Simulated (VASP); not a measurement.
Set up this calculation in VASP 6.6.1, as the native input.

```
Task                   : relaxation of cell and atoms
Functional             : PBEsol
Potentials or basis    : VASP PAW PBE potentials, release 64 (In_d, Ga_d, N)
Cutoff                 : 600 eV
k mesh                 : 6 × 6 × 2
Occupations            : gaussian, width 0.1 eV
Spin                   : no spin polarisation
Dipole correction      : no
Further INCAR settings : ALGO = Normal; EDIFF = 1e-06; IBRION = 2; EDIFFG = -0.05; NSW = 100; ISIF = 3
```

The structure of InGaN2 lies in POSCAR:

```
InGaN2
1.0
    3.3670000000      0.0000000000      0.0000000000
   -1.6835000000      2.9159075345      0.0000000000
    0.0000000000      0.0000000000     10.8880000000
In Ga N
2 2 4
Direct
    0.3333333300      0.6666666700      0.0000000000
    0.6666666700      0.3333333300      0.2500000000
    0.3333333300      0.6666666700      0.5000000000
    0.6666666700      0.3333333300      0.7500000000
    0.3333333300      0.6666666700      0.1885000000
    0.3333333300      0.6666666700      0.6885000000
    0.6666666700      0.3333333300      0.4385000000
    0.6666666700      0.3333333300      0.9385000000
```

The cell comes from a database or a generator and needn't be the stable form of this composition.

One way to write it, as run:

INCAR

```
PREC = Accurate
ENCUT = 600
EDIFF = 1E-6
ISMEAR = 0
SIGMA = 0.1
LREAL = F
LASPH = T
NELM = 100
ALGO = Normal
ISIF = 3
LWAVE = F
LCHARG = F
GGA = PS
IBRION = 2
NSW = 100
EDIFFG = -0.05
```

KPOINTS

```
Automatic mesh
0
Gamma
  6 6 2
```

Potentials or basis: VASP PAW PBE potentials, release 64 (In_d, Ga_d, N).

The run is started by

```console
$ cat potpaw_PBE.64/In_d/POTCAR potpaw_PBE.64/Ga_d/POTCAR potpaw_PBE.64/N/POTCAR > POTCAR
$ mpirun -np 1 vasp_std > vasp.out
```

It gave:

```
Relaxed volume                         : 13.39 Å³/atom
Relaxed cell                           : a = 3.355 Å, b = 3.355 Å, c = 10.990 Å, α = 90.00°, β = 90.00°, γ = 120.00°
Space group after relaxing (to 0.05 Å) : P3m1 (No. 156)
Energy gained by relaxing              : 77.7 meV/atom
Ionic steps                            : 10
Pressure after relaxing                : 0.0 GPa
Largest force after relaxing           : 0.047 eV/Å
Band gap on the k mesh                 : 0.22 eV, direct
```

Caveat: the PAW data sets were made with another functional, which shifts forces and pressure a little; spin-orbit coupling is left out, which moves the levels of the heavy elements; the relaxation stopped at a loose force limit of 0.05 eV/Å, so its end isn't a converged minimum.

Run time: 10 min on 1 thread of Intel(R) Xeon(R) Platinum 8259CL CPU @ 2.50GHz (Skylake/Cascade Lake), on a shared host, peak memory 0.3 GiB.
